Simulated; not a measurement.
**ThSO (PbFCl type): exact exchange against the cheap answer**

How far do hybrid functionals move ThSO (PbFCl type) from its cheap description, and at what price?

Method: DFT at several levels, plane waves, PAW.

1 further run of the same task is left out (set aside as unsound or not needed).

**1. The starting structure**

It takes space group P4/nmm (No. 129, tetragonal). The conventional cell has a = 3.958 Å, b = 3.958 Å, c = 6.748 Å, α = 90.00°, β = 90.00°, γ = 90.00°. Around Th (site symmetry 4mm) lie 4 O at 2.40 Å and 5 S at 2.95 to 3.00 Å. O (site symmetry -4m2) is surrounded by 4 Th at 2.40 Å. S (site symmetry 4mm) is surrounded by 5 Th at 2.95 to 3.00 Å.

As a file:

```
CELL_PARAMETERS angstrom
3.95757 0.00000 0.00000
0.00000 3.95757 0.00000
0.00000 0.00000 6.74826
ATOMIC_POSITIONS crystal
Th 0.50000 0.00000 0.20066
Th 0.00000 0.50000 0.79934
O 0.00000 0.00000 0.00000
O 0.50000 0.50000 0.00000
S 0.50000 0.00000 0.63770
S 0.00000 0.50000 0.36230
```

At PBE, an earlier run found 2.26 GPa for this cell of 17.616 Å³/atom (6×6×4 mesh), mesh gap 1.07 eV.

All runs below keep this geometry.

Levels to run, all on a 4×4×2 mesh: PBE; PBE0 form (fraction 1/ε∞); r²SCAN0; B3LYP. Hardware: 8 threads of Arm Neoverse V1, shared host.

**2. PBE**

input.yaml reads:

```yaml
crystal:
  lattice:
    - [3.9575681301, 0.0, 0.0]
    - [0.0, 3.9575681301, 0.0]
    - [0.0, 0.0, 6.7482612978]
  atoms:
    - { symbol: Th, position: [0.5, 0.0, 0.2006606528] }
    - { symbol: Th, position: [0.0, 0.5, 0.7993393472] }
    - { symbol: O, position: [0.0, 0.0, 0.0] }
    - { symbol: O, position: [0.5, 0.5, 0.0] }
    - { symbol: S, position: [0.5, 0.0, 0.6376951371] }
    - { symbol: S, position: [0.0, 0.5, 0.3623048629] }
basis:
  ecutwfc: 420
  ecutrho_ratio: 4
kpoints:
  mp_grid: { grid: [4, 4, 2] }
hamiltonian:
  xc: pbe
scf:
  occupations: { method: gaussian, width: 0.05 }
output:
  forces: true
  stress: true
  eigenvalues: true
  populations: true
  hubbard: { sites: [{ species: Th, l: f }] }
  write_density: true
  write_potential: true
  elf: true
  volumetric_format: npy
```

Launch:

```sh
dft run input.yaml --threads 8 --pin off --max-ram 12288MiB --backend cpu --events-out ev --progress --plain --runs-dir out
```

Log (excerpt; [...] marks lines left out):

```text
Warning: RAYON_NUM_THREADS=8 ignored (pool sized by the plan → 8); use --threads N
Th: projections on atomic orbitals take those of the free atom [Xe 4f14 5d10] 5f0 6s2 6p6 6d2 7s2, of charge +0.00 (hamiltonian.pseudopotentials.projection_atoms); the dataset's partial waves leave at most 9.8e-5 of an orbital's norm unspanned inside its sphere
[...]
Pseudopotentials: kind: paw
Pseudopotential: Th, paw, valence charge 12, recommended cutoff 420 eV (normal), Th.paw
Pseudopotential: O, paw, valence charge 6, recommended cutoff 420 eV (normal), O.paw
Pseudopotential: S, paw, valence charge 6, recommended cutoff 420 eV (normal), S.paw
Functional definition: PBE
[...]
Crystal: 6 atoms, lattice volume = 105.694 Å³
[...]
  P = ⅓ Tr σ = 2.2927 GPa (22.927 kbar)
--- Band table (eV; the first three rows and the last of 12) ---
[...]
--- Löwdin populations: 6 sites ---
  site symbol       q [e]
     0     Th     11.1772
     1     Th     11.1772
     2      O      6.4715
     3      O      6.4715
     4      S      6.2868
     5      S      6.2868
  spilling = 0.002688 (of n_electrons = 48.000000)
--- Occupation matrices: 2 shells (Löwdin-built; ε = 2.00e-2, provisional) ---
  Th0 f_5F: site group C4v (4mm)
  Th0 f_5F -      Tr n = 0.3516  λ = 0.032 0.032 0.047 0.047 0.057 0.068 0.069  [7× z3 0.14 E(0.57)]
  Th1 f_5F: site group C4v (4mm)
  Th1 f_5F -      Tr n = 0.3516  λ = 0.032 0.032 0.047 0.047 0.057 0.068 0.069  [7× z3 0.14 E(0.57)]
  Tr n, λ and their labels are of the run-group-symmetrised matrices; stabiliser: 32 of 32 elements of G0×{1,Θ} (closed), max defect 1.9e-16 at τ = 4.2e-3
```

Run time: 0.88 s. Hardware: 8 threads of Arm Neoverse V1, shared host; peak memory 0.51 GiB.

Result: volume 17.616 Å³/atom, pressure 2.29 GPa, mesh gap 1.07 eV.

Density in a lattice plane of the grid's cell (edges 3.96 and 6.75 Å, at 0.000 of the third edge), which holds Th and O and S.

Ten even steps from ' ' (0.04 e/Å³) to '@' (7.68 e/Å³):
```
**==..                  ..==
....                      ..
                            
                            
            ......          
          ..........        
          ..      ..        
          ....  ....        
          ..........        
                            
                            
                            
              ..            
          ....::....        
        ..............      
        ......  ......      
        ..::......::..      
....      ....::....      ..
**==::        ..        ::==
@@##--                  --##
```
Columns run along the first of these edges and rows up along the second, over one cell in 14 and 20 even steps from the bottom left corner. Atoms in the plane (fractional): Th at (0.50, 0.20), O at (0.00, 0.00), S at (0.50, 0.64).

ELF in the same plane.

Values, 12 rows by 8 columns:
```
0.80 0.77 0.31 0.05 0.04 0.05 0.31 0.77
0.34 0.19 0.12 0.39 0.55 0.39 0.12 0.19
0.06 0.19 0.68 0.83 0.80 0.83 0.68 0.19
0.07 0.44 0.85 0.67 0.06 0.67 0.85 0.44
0.05 0.33 0.79 0.75 0.37 0.75 0.79 0.33
0.03 0.09 0.52 0.84 0.90 0.84 0.52 0.09
0.05 0.04 0.07 0.20 0.31 0.20 0.07 0.04
0.07 0.05 0.22 0.69 0.83 0.69 0.22 0.05
0.06 0.08 0.71 0.64 0.13 0.64 0.71 0.08
0.34 0.16 0.67 0.55 0.05 0.55 0.67 0.16
0.80 0.73 0.27 0.76 0.86 0.76 0.27 0.73
0.22 0.78 0.46 0.10 0.21 0.10 0.46 0.78
```
Columns run along the first of these edges and rows up along the second, over one cell in 8 and 12 even steps from the bottom left corner. Atoms in the plane (fractional): Th at (0.50, 0.20), O at (0.00, 0.00), S at (0.50, 0.64).

Both are smooth fields of the valence electrons: close to the nuclei they are not physical.

The highest ELF values outside the cores: 0.90 in the shell around S, 0.9 Å from S; 0.83 in the shell around O, 0.6 Å from O.

**3. PBE0 form (fraction 1/ε∞)**

Edit input.yaml of step 2 so:

```diff
@@ -12,2 +12,3 @@
     - { symbol: S, position: [0.0, 0.5, 0.3623048629] }
+  host: atoms
 basis:
@@ -18,5 +19,9 @@
 hamiltonian:
-  xc: pbe
+  xc:
+    exchange: pbe
+    correlation: pbe
+    exx: { coeff: inverse_dielectric }
 scf:
   occupations: { method: gaussian, width: 0.05 }
+  n_extra_bands: 15
 output:
@@ -27,2 +32,3 @@
   hubbard: { sites: [{ species: Th, l: f }] }
+  dos: { projected: true, de: 0.02 }
   write_density: true
```

Launch:

```sh
dft run input.yaml --threads 8 --pin off --max-ram 12288MiB --backend cpu --events-out ev --progress --plain --runs-dir out
```

Log:

```text
Warning: output.stress: scf.convergence.dr2_threshold = 1e-7 eV (the SCF's general default) is looser than the 6e-10 eV advised for a printed stress (1e-10 eV for each atom of the cell: 6). What an SCF threshold leaves in a stress goes as its square root, and in the free energy as the threshold itself, and one threshold admits the most on a small cell: of the crystals measured, under no hybrid functional and no lock of the moments, on runs that ended without the residual-converged pass, on stresses that held no estimate of that error, the worst erred by over 100 MPa in a component at 1e-7 eV an atom and by under 5 at 1e-10. Set scf.convergence.dr2_threshold to 6e-10 eV or tighter. The threshold is an SCF's pass mark: one that does not reach it within its budget of iterations ends unconverged, or closes short of it on a stop that the run arms, and scf.convergence.dr2_threshold's page says what that costs each kind of run
Warning: output.stress: scf.exx.energy_threshold = 1e-6 eV is looser than the 6e-8 eV advised for a stress under a hybrid functional (1e-8 eV for each atom of the cell: 6). Every SCF of the exchange loop can meet its threshold on dr2 while the loop round them stops early: no threshold on dr2 bounds what that leaves in the stress. Set scf.exx.energy_threshold to 6e-8 eV or tighter. The threshold is the loop's pass mark: a loop that does not reach it within its budget of cycles ends unconverged, and scf.exx.energy_threshold's page has the law
Warning: RAYON_NUM_THREADS=8 ignored (pool sized by the plan → 8); use --threads N
Th: projections on atomic orbitals take those of the free atom [Xe 4f14 5d10] 5f0 6s2 6p6 6d2 7s2, of charge +0.00 (hamiltonian.pseudopotentials.projection_atoms); the dataset's partial waves leave at most 9.8e-5 of an orbital's norm unspanned inside its sphere
scf.n_extra_bands = 15 over 24 filled bands (N_el = 48.0): the run solves 39 bands
the fraction of exact exchange is that of a crystal of Th2O2S2
Engine: dft, aarch64-unknown-linux-gnu
[... 4 set-up lines as earlier in the session ...]
Functional definition: unnamed
  parameter a_1 = 0.25
  exchange = (1 - a_1)*pbe_x + a_1*exact_x
  correlation = pbe_c
  a weight of exact exchange comes from the crystal, and the text's number only plans the run
Solving k-mesh 4×4×2 for the fraction of exact exchange
ε∞ on k-mesh 4×4×2 of a primitive cell, without crystal.supercell, crystal.defects and total_charge: xx 7.5548, yy 7.5548, zz 7.0399; 3/Tr ε∞, of that cell with its empty space = 0.13544308885475642; solved inside the basis of its states, on 6×6×4 points, each entry to 0.0241, at a least direct gap of 1.071 eV
Crystal: 6 atoms, lattice volume = 105.694 Å³
Basis set: ecut = 420 eV, 2079 PW (Γ), exchange–correlation on 54×54×96 points (8 copies of the dense FFT grid, shifted against one another)
Bands: 39, of which v1, the nominal top of the filled ones, is band 24 counted from 1 (23 counted from 0)
Symmetry: 16 space group operations
Space group: P4/nmm (ITA 129), of the structure as read, at distance tolerance 4.7e-5 Å
k-points: 12 of 32
Non-local potential: Th, projectors of the file, l = 0: 3, l = 1: 2, l = 2: 2, l = 3: 3
Non-local potential: O, projectors of the file, l = 0: 2, l = 1: 2, l = 2: 1
Non-local potential: S, projectors of the file, l = 0: 2, l = 1: 2, l = 2: 2
PAW form: soft (Blöchl's): semilocal exchange-correlation on the pseudo side does not see the compensation charge
PAW frozen core: Th, regenerated for the run's functional, and the local potential with it (the file was generated under x = pbe(κ = 0.804, μ = 0.2195149727645171), c = pbe(β = 0.06672455060314922))
PAW frozen core: O, regenerated for the run's functional, and the local potential with it (the file was generated under x = pbe(κ = 0.804, μ = 0.2195149727645171), c = pbe(β = 0.06672455060314922))
PAW frozen core: S, regenerated for the run's functional, and the local potential with it (the file was generated under x = pbe(κ = 0.804, μ = 0.2195149727645171), c = pbe(β = 0.06672455060314922))
PAW one-centre angular grid: Th, 590 points (default); XC on 64 Gauss nodes
PAW one-centre angular grid: O, 110 points (default); XC on 64 Gauss nodes
PAW one-centre angular grid: S, 110 points (default); XC on 64 Gauss nodes
Initial density: superposition of atomic densities (neutral atoms: chi_scale 0, normalization atom), corrected by the library's trained network
Initial wavefunctions: pseudopotential atomic-orbital guess
Functional: x = pbe(κ = 0.804, μ = 0.2195149727645171), c = pbe(β = 0.06672455060314922), warm-up for x = 0.8645569111452436 pbe(κ = 0.804, μ = 0.2195149727645171) + 0.13544308885475642 exact, c = pbe(β = 0.06672455060314922)
SCF iter   1: F=—  HF=-29419.536469 eV  |F-HF|=—  |Δ(HF+E_count)|=         —  Δρ=4.67e-3  dr2=7.31e-3  ethr=1.77e-3  ⟨swp⟩=6.9  Hψ=2184  notcnv=0
preconditioner: auto → none  [insulator: Δε(μ)=1.076 eV  Ē_g=12.424 eV  σ=0.050 eV  W_gap=1.00  n_scr=20 (ndim 8)  ℏωp=24.0 eV  f_vac=0.000  D(μ)=0.00/eV (n_scr^D=0)]
SCF iter   2: F=—  HF=-29419.548901 eV  |F-HF|=—  |Δ(HF+E_count)|=   1.24e-2  Δρ=2.43e-3  dr2=1.79e-3  ethr=1.52e-5  ⟨swp⟩=5.5  Hψ=1678  notcnv=0  defer=1
SCF iter   3: F=—  HF=-29419.551521 eV  |F-HF|=—  |Δ(HF+E_count)|=   2.62e-3  Δρ=8.62e-4  dr2=2.71e-4  ethr=3.72e-6  ⟨swp⟩=3.1  Hψ=922  notcnv=0  defer=1
SCF iter   4: F=-29419.551903 eV  HF=-29419.551935 eV  |F-HF|=3.22e-5  |Δ(HF+E_count)|=   4.14e-4  Δρ=1.79e-4  dr2=4.77e-5  ethr=5.64e-7  ⟨swp⟩=3.1  Hψ=1005  notcnv=0
SCF 1 stopped early in 4 iterations: F = -29419.551903 eV  dr2 = 4.77e-5
Initial density: handed on by an earlier stage of this run
Initial wavefunctions: those handed on with the density
Functional: x = 0.8645569111452436 pbe(κ = 0.804, μ = 0.2195149727645171) + 0.13544308885475642 exact, c = pbe(β = 0.06672455060314922)
Frozen-core exchange: fock
SCF iter   1: F=—  HF=-29419.313824 eV  |F-HF|=—  |Δ(HF+E_count)|=         —  Δρ=7.58e-3  dr2=1.19e-1  ethr=9.94e-7  ⟨swp⟩=13.4  Hψ=3246  notcnv=0
preconditioner: auto → none  [insulator: Δε(μ)=2.036 eV  Ē_g=14.392 eV  σ=0.050 eV  W_gap=1.00  n_scr=20 (ndim 8)  ℏωp=24.0 eV  f_vac=0.000  D(μ)=0.00/eV (n_scr^D=0)]
SCF iter   2: F=—  HF=-29419.285409 eV  |F-HF|=—  |Δ(HF+E_count)|=   2.84e-2  Δρ=6.64e-3  dr2=4.61e-2  ethr=9.94e-7  ⟨swp⟩=6.7  Hψ=2194  notcnv=0
SCF iter   3: F=—  HF=-29419.276315 eV  |F-HF|=—  |Δ(HF+E_count)|=   9.09e-3  Δρ=1.31e-3  dr2=2.84e-3  ethr=9.94e-7  ⟨swp⟩=5.5  Hψ=1796  notcnv=0
SCF iter   4: F=—  HF=-29419.283551 eV  |F-HF|=—  |Δ(HF+E_count)|=   7.24e-3  Δρ=9.49e-4  dr2=1.29e-3  ethr=9.94e-7  ⟨swp⟩=5.0  Hψ=1440  notcnv=0
iter 5 solved again at ethr=9.60e-8 eV; its pass at ethr=9.94e-7 eV (dr2=4.61e-5 eV) is discarded
SCF iter   5: F=—  HF=-29419.283195 eV  |F-HF|=—  |Δ(HF+E_count)|=   3.56e-4  Δρ=3.05e-4  dr2=5.32e-5  ethr=9.60e-8  ⟨swp⟩=2.8  Hψ=2000  notcnv=0
SCF iter   6: F=—  HF=-29419.283295 eV  |F-HF|=—  |Δ(HF+E_count)|=   1.01e-4  Δρ=1.93e-4  dr2=6.66e-5  ethr=9.60e-8  ⟨swp⟩=4.6  Hψ=1126  notcnv=0
SCF iter   7: F=-29419.283280 eV  HF=-29419.283280 eV  |F-HF|=3.08e-7  |Δ(HF+E_count)|=   1.52e-5  Δρ=2.37e-5  dr2=9.67e-7  ethr=9.60e-8  ⟨swp⟩=4.1  Hψ=939  notcnv=0
SCF 2 stopped early in 7 iterations: F = -29419.283280 eV  dr2 = 9.67e-7
  Residual-converged pass: ⟨swp⟩=4.9  Hψ=1353  notcnv=0  max |occ|·‖R‖ = 6.6e-6 eV (tolerance 6.7e-6 eV)  dr2=1.35e-6  dr2_onsite=5.95e-8  max |Δocc| = 1.1e-167
hybrid outer 1: dexx = +8.050e-3 eV, tail = 6.37e-6 eV
Frozen-core exchange: fock
SCF iter   1: F=—  HF=-29419.283199 eV  |F-HF|=—  |Δ(HF+E_count)|=         —  Δρ=2.75e-5  dr2=1.09e-6  ethr=6.63e-8  ⟨swp⟩=8.3  Hψ=1668  notcnv=0
preconditioner: auto → none  [insulator: Δε(μ)=1.928 eV  Ē_g=14.173 eV  σ=0.050 eV  W_gap=1.00  n_scr=20 (ndim 8)  ℏωp=24.0 eV  f_vac=0.000  D(μ)=0.00/eV (n_scr^D=0)]
SCF iter   2: F=—  HF=-29419.283199 eV  |F-HF|=—  |Δ(HF+E_count)|=   2.11e-7  Δρ=8.00e-6  dr2=5.14e-8  ethr=2.23e-9  ⟨swp⟩=3.5  Hψ=995  notcnv=0
SCF iter   3: F=—  HF=-29419.283199 eV  |F-HF|=—  |Δ(HF+E_count)|=   1.40e-7  Δρ=2.84e-6  dr2=1.64e-8  ethr=8.30e-11  ⟨swp⟩=6.2  Hψ=1440  notcnv=0  defer=2
SCF iter   4: F=-29419.283199 eV  HF=-29419.283199 eV  |F-HF|=2.33e-10  |Δ(HF+E_count)|=   4.29e-9  Δρ=4.24e-7  dr2=3.35e-10  ethr=3.34e-11  ⟨swp⟩=4.1  Hψ=973  notcnv=0
SCF 3 converged in 4 iterations: F = -29419.283199 eV  dr2 = 3.35e-10
  Residual-converged pass: ⟨swp⟩=4.0  Hψ=1127  notcnv=0  max |occ|·‖R‖ = 7.7e-7 eV (tolerance 7.7e-7 eV)  dr2=4.42e-10  dr2_onsite=1.32e-11  max |Δocc| = 1.3e-170
hybrid outer 2: dexx = +1.604e-7 eV, tail = 1.38e-9 eV, Δε = 9.86e-4 eV (about 1.46e-5 eV left of the loop's levels), ΔF = 1.60e-3 eV/Å (tail 3.25e-4)
hybrid SCF converged: 2 outer / 11 inner (+4 warm-up), last move |dexx| = 1.60e-7 eV, tail = 1.38e-9 eV
Stability not checked: this state was not tested for a lower state beside it, because the functional holds exact exchange (a hybrid, or Hartree-Fock), whose exchange loop this test does not read (fock_operator; see scf.lower_state_search)
Free energy (F): -29419.283199 eV
Frozen-core exchange: fock
Harris-Foulkes:  -29419.283199 eV  (|F-HF|=2.33e-10)
Internal energy: -29419.283199 eV  (E = F + TS)
E sigma→0 (E₀):  -29419.283199 eV
Fermi energy:    12.878279 eV
--- Per-component energies (eV) ---
  E_band       = 9.434512
  E_kinetic    = 1024.128167
  E_local      = -1714.900168  (includes V_loc(G=0)·N_el)
  E_nonlocal   = 462.988434
  E_hartree    = 592.243099
  E_xc         = -985.044785
  E_vxc        = -637.512505  (∫ρ·V_xc dr)
  E_exx        = -69.251201  (= α·E_x^exact, valence–valence)
  E_paw        = -25682.899934  (= ΣΔE_a)
  E_vpaw       = -171.257770  (= ΣTr[D̂ρ^β])
  E_aug_tail   = 0.004858  (compensation charges beyond the density's cutoff)
  E_ewald      = -3046.150028
  E_core_change = -0.401643  (= ΣΔE_core)
  E_smearing   = -0.000000  (= −TS)
  E_closure    = 0.000003  (closes the sum)
  Σ components = -29419.283199   (vs F -29419.283199, Δ=0.00e0)
--- Forces (eV/Å), atoms counted from 1 ---
  atom   1  Th    -0.00000000     0.00000000    -0.11034814
  atom   2  Th    -0.00000000     0.00000000     0.11034814
  atom   3  O     -0.00000000     0.00000000    -0.00000000
  atom   4  O     -0.00000000     0.00000000     0.00000000
  atom   5  S      0.00000000     0.00000000     0.01068236
  atom   6  S      0.00000000     0.00000000    -0.01068236
  max |Σ_I F_I| component: 4.14e-25 eV/Å
--- Stress (GPa, compression-positive) ---
        0.958184       0.000000       0.000000
        0.000000       0.958184       0.000000
        0.000000       0.000000       0.958344
  P = ⅓ Tr σ = 0.9582 GPa (9.582 kbar)
--- Band table (eV; the first three rows and the last of 12) ---
  k-point 0: bands = ["-27.9071", "-27.8120", "-9.0252", "-7.0492", "-5.3601", "-5.3601", "-4.9884", "-4.9075", "-4.9075", "-3.9034", "-0.0603", "0.0453", "6.7960", "6.8061", "6.9361", "6.9361", "8.5001", "8.5001", "8.7451", "9.9303", "9.9303", "11.8579", "11.9134", "11.9134", "13.8422", "15.4742", "16.2663", "16.4524", "16.4524", "16.4921", "16.5807", "16.7192", "16.9657", "17.0157", "17.0157", "17.2370", "17.5530", "17.5530", "17.5561"]
  k-point 1: bands = ["-27.9039", "-27.8153", "-8.9988", "-7.0492", "-5.3851", "-5.3367", "-5.3367", "-4.9344", "-4.9344", "-3.3002", "-0.4524", "0.2488", "6.2976", "6.7889", "7.0478", "7.0478", "8.2130", "8.2130", "9.8040", "10.5316", "10.5316", "10.5909", "11.3922", "11.3922", "14.6010", "14.6823", "16.3283", "16.3729", "16.4949", "16.5857", "16.5857", "16.9392", "17.1208", "17.1208", "17.1232", "17.3488", "17.3488", "17.4585", "17.5433"]
  k-point 2: bands = ["-27.8768", "-27.8093", "-8.9971", "-7.9373", "-5.4861", "-5.2493", "-5.0267", "-4.9243", "-4.7411", "-3.3571", "-0.0933", "0.3728", "6.6308", "7.0736", "7.1231", "7.2311", "8.0579", "8.6777", "9.3719", "9.6475", "9.7346", "10.3819", "10.9771", "11.3311", "15.0940", "15.8156", "16.2777", "16.4943", "16.6505", "16.7208", "16.8559", "16.9554", "16.9820", "17.1592", "17.1806", "17.3509", "17.4175", "17.5266", "17.5665"]
  k-point 11: bands = ["-27.7940", "-27.7940", "-9.0353", "-9.0353", "-5.5762", "-5.5762", "-5.4171", "-5.4171", "-3.1778", "-3.1778", "-0.0396", "-0.0396", "6.3233", "6.3233", "7.9872", "7.9872", "8.7217", "8.7217", "8.9804", "8.9804", "10.7330", "10.7330", "10.8903", "10.8903", "16.3315", "16.3315", "16.3847", "16.3847", "16.5344", "16.5344", "16.9585", "16.9585", "17.1924", "17.1924", "17.3874", "17.3874", "17.6207", "17.6207", "19.1982"]
--- Löwdin populations: 6 sites ---
  site symbol       q [e]
     0     Th     11.0841
     1     Th     11.0841
     2      O      6.5154
     3      O      6.5154
     4      S      6.3296
     5      S      6.3296
  spilling = 0.002955 (of n_electrons = 48.000000)
--- Occupation matrices: 2 shells (Löwdin-built; ε = 2.00e-2, provisional) ---
  Th0 f_5F: site group C4v (4mm)
  Th0 f_5F -      Tr n = 0.3162  λ = 0.028 0.028 0.042 0.042 0.051 0.062 0.063  [7× z3 0.14 E(0.57)]
  Th1 f_5F: site group C4v (4mm)
  Th1 f_5F -      Tr n = 0.3162  λ = 0.028 0.028 0.042 0.042 0.051 0.062 0.063  [7× z3 0.14 E(0.57)]
  Tr n, λ and their labels are of the run-group-symmetrised matrices; stabiliser: 32 of 32 elements of G0×{1,Θ} (closed), max defect 1.9e-16 at τ = 4.2e-3
```

Wall time 22 s (8 threads of Arm Neoverse V1, shared host); peak memory 1.6 GiB.

This gives: volume 17.616 Å³/atom, pressure 0.96 GPa, gap on the mesh 1.93 eV.

The program took the fraction 0.135 from ε∞ = 7.38 (mean of the diagonal).

States per cell in windows of 1 eV (zero at the valence-band top), total and by projection:

```
from  to  total  Th 5f  O 2p  S 3p  Th 6d
  -7  -6   0.00   0.00  0.00  0.00   0.00
  -6  -5   2.29   0.06  1.19  0.32   0.48
  -5  -4   6.28   0.22  3.89  0.57   1.19
  -4  -3   3.83   0.21  2.21  0.80   0.39
  -3  -2   3.96   0.22  1.09  2.07   0.34
  -2  -1   5.64   0.33  0.61  3.90   0.56
  -1   0   2.01   0.11  0.24  1.44   0.14
   0   1   0.00   0.00  0.00  0.00   0.00
   1   2   0.00   0.00  0.00  0.00   0.00
   2   3   0.13   0.06  0.00  0.00   0.06
   3   4   1.56   0.90  0.03  0.03   0.48
   4   5  12.22   9.41  0.14  0.14   1.96
```

Density in a lattice plane of the grid's cell (edges 3.96 and 6.75 Å, at 0.000 of the third edge), which holds Th and O and S.

Ten even steps from '0' (0.04 e/Å³) to '9' (7.64 e/Å³):
```
64100000000014
11000000000001
00000000000000
00000000000000
00000011100000
00000111110000
00000100010000
00000110110000
00000111110000
00000000000000
00000000000000
00000000000000
00000001000000
00000112110000
00001111111000
00001100011000
00001211121000
11000112110001
64200001000024
97300000000037
```
Columns run along the first of these edges and rows up along the second, over one cell in 14 and 20 even steps from the bottom left corner. Atoms in the plane (fractional): Th at (0.50, 0.20), O at (0.00, 0.00), S at (0.50, 0.64).

ELF in the same plane.

Ten even steps from ' ' (0.03) to '@' (0.91):
```
**%%%%**::          ::**%%%%
%%%%##==..          ..==##%%
++==::    ::--==--::    ::==
..    ..==####%%####==..    
    ::++%%@@@@%%@@@@%%++::  
  ..++%%@@@@**==**@@@@%%++..
  ..**%%@@##::  ::##@@%%**..
  ..++%%@@%%==..==%%@@%%++..
    --**%%@@@@%%@@@@%%**--  
      --##@@@@@@@@@@##--    
        ::==******==::      
          ..::--::..        
        ::++##%%##++::      
      ::##%%%%%%%%%%##::    
      ++%%%%--..--%%%%++    
..    ++%%**      **%%++    
++==..--%%%%--..--%%%%--..==
%%%%++--++%%%%%%%%%%++--++%%
**%%%%++::==##%%##==::++%%%%
::**%%##::  ..::..  ::##%%**
```
Columns run along the first of these edges and rows up along the second, over one cell in 14 and 20 even steps from the bottom left corner. Atoms in the plane (fractional): Th at (0.50, 0.20), O at (0.00, 0.00), S at (0.50, 0.64).

Both are smooth fields of the valence electrons: close to the nuclei they are not physical.

The highest ELF values outside the cores: 0.91 in the shell around S, 0.9 Å from S; 0.83 in the shell around O, 0.6 Å from O.

[end of part 1 of 3]
